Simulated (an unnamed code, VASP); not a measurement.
## CuO in VASP and in the unnamed code

File INCAR:

```
  ALGO = Normal
  EDIFF = 1E-6
  ENCUT = 520
  GGA = PE
  ISIF = 2
  ISMEAR = -1
  LASPH = T
  LCHARG = F
  LREAL = F
  LWAVE = F
  NBANDS = 16
  NELM = 80
  PREC = Accurate
  SIGMA = 0.05
```

Contents of KPOINTS:

```
k-points
0
Gamma
  11 11 10
```

The input POSCAR:

```
CuO
1.0
    2.8551092674      0.0000000000      0.0000000000
   -1.4275546287      2.4725971575      0.0000000000
    0.0000000000      0.0000000000      2.7864451870
Cu O
1 1
Direct
    0.0000000000      0.0000000000      0.0000000000
    0.6666666667      0.3333333333      0.5000000000
```

input.yaml

```yaml
crystal:
  lattice:
    - [2.8551092674, 0.0, 0.0]
    - [-1.4275546287, 2.4725971575, 0.0]
    - [0.0, 0.0, 2.786445187]
  atoms:
    - { symbol: Cu, position: [0.0, 0.0, 0.0] }
    - { symbol: O, position: [0.6666666667, 0.3333333333, 0.5] }
hamiltonian:
  xc: pbe
  pseudopotentials: { kind: paw }
kpoints:
  mp_grid: { grid: [11, 11, 10] }
scf:
  occupations: { method: fermi_dirac, width: 0.05 }
output:
  forces: true
  stress: true
  eigenvalues: true
```

Measurements of this composition are mostly on another form, of space group No. 15.

Alike in both runs: task single point; functional PBE; k mesh 11 × 11 × 10; occupations fermi-dirac, width 0.05 eV; no spin polarisation.

```csv
,VASP,unnamed code
version,VASP 6.6.1,unnamed code
potentials or method,"VASP PAW PBE potentials, release 64 (Cu, O)",unnamed-code PAW
plane-wave cutoff (eV),520,420
valence electrons in the cell,17,25
```

The unnamed code gave:

| Property | Result |
| --- | --- |
| gap on the k mesh at the Fermi level (eV) | none |
| pressure (GPa) | -3.7 |
| largest component of the traceless stress (GPa) | 7.22 |

Question: Which values does VASP return?

Answer: gap on the k mesh at the Fermi level (eV): none; pressure (GPa): -3.6; largest component of the traceless stress (GPa): 7.23.

A gap of «none» marks a metal or a gap that the smearing closes. The functional is the same, so the differences come from potentials, cutoffs and numerics. The two sets of potentials don't hold the same shells in valence.

Caveats: an odd number of electrons without spin polarisation forces a metal; a magnetic or distorted state may lie lower; the run has no spin polarisation; semilocal functionals often make such compounds metallic where correlation or magnetic order opens a gap, which also shifts bond lengths; the pressure holds a Pulay correction of +0.7 GPa for the finite cutoff (unnamed code).

How long it took:

- unnamed code: 3.3 s of wall time on 2 threads of an AMD EPYC (Zen 3), started by `dft run input.yaml --threads 2 --pin off --max-ram 5632MiB --backend cpu --events-out ev --progress --plain --runs-dir out`.

Each run was timed once on a host shared with other jobs, which can slow it. A run may also have computed things that aren't shown. The unnamed code was a development build. These times show the scale of the cost.
